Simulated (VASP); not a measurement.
From VASP inputs to the unnamed code: ZrS2 (distorted fluorite)

INCAR

```
ISIF = 2
LASPH = .TRUE.
IBRION = -1
LREAL = .FALSE.
NSW = 0
EDIFF = 1E-7
NBANDS = 19
LCHARG = .TRUE.
NELM = 120
ENCUT = 520
LELF = .TRUE.
PREC = Accurate
GGA = PS
ISMEAR = -1
LWAVE = .FALSE.
SIGMA = 0.02
```

KPOINTS

```
KPOINTS created by Atomic Simulation Environment
0
Gamma
6 6 6
0 0 0
```

POSCAR

```
Zr S
 1.0000000000000000
     0.0226000000000000    3.1004000000000000    3.1543999999999999
     3.1493000000000002   -0.0014000000000000    3.1783999999999999
     3.1244999999999998    3.0996000000000001    0.0234000000000000
 Zr  S
   1   2
Cartesian
  3.1277142200000001  3.0996486399999998  6.1924041999999995
  1.5005384700000000  1.6355508600000002  1.7443174399999999
  4.5932763900000007  4.5398658599999999  4.6030932399999998
```

VASP ran with the recommended PBE PAW datasets (24 valence electrons in the cell).

Question: Write an unnamed-code input for this cell and level of theory.

Answer: 

```yaml
crystal:
  lattice:
    - [0.0226, 3.1004, 3.1544]
    - [3.1493, -0.0014, 3.1784]
    - [3.1245, 3.0996, 0.0234]
  atoms:
    - { symbol: Zr, position: [0.9848, 0.9708, 0.0154] }
    - { symbol: S, position: [0.3005, 0.2489, 0.2272] }
    - { symbol: S, position: [0.727, 0.7213, 0.7378] }
kpoints:
  mp_grid: { grid: [6, 6, 6] }
hamiltonian:
  xc: pbesol
scf:
  occupations: { method: fermi_dirac, width: 0.02 }
  n_extra_bands: 4
output:
  forces: true
  stress: true
  eigenvalues: true
```

Other inputs would serve too.

|  | VASP | unnamed code |
| --- | --- | --- |
| gap between bands v and c on the k mesh | -0.10 eV (bands overlap: a metal) | -0.10 eV (bands overlap: a metal) |
| least direct gap on the k mesh | 0.08 eV | 0.07 eV |
| pressure | -0.5 GPa | -0.6 GPa |
| largest force | 1.76 eV/Å | 1.75 eV/Å |

Each program uses its own PAW datasets. VASP's cell holds 24 valence electrons and the unnamed code's 24. The unnamed code's stress includes a Pulay correction; VASP's doesn't.

The PBEsol single point behind this (3 atoms in its input) took 64 s of wall time on one MPI rank of Intel Xeon 6975P-C. Launch command: `mpirun -np 1 vasp_std`. The host was shared with other jobs.
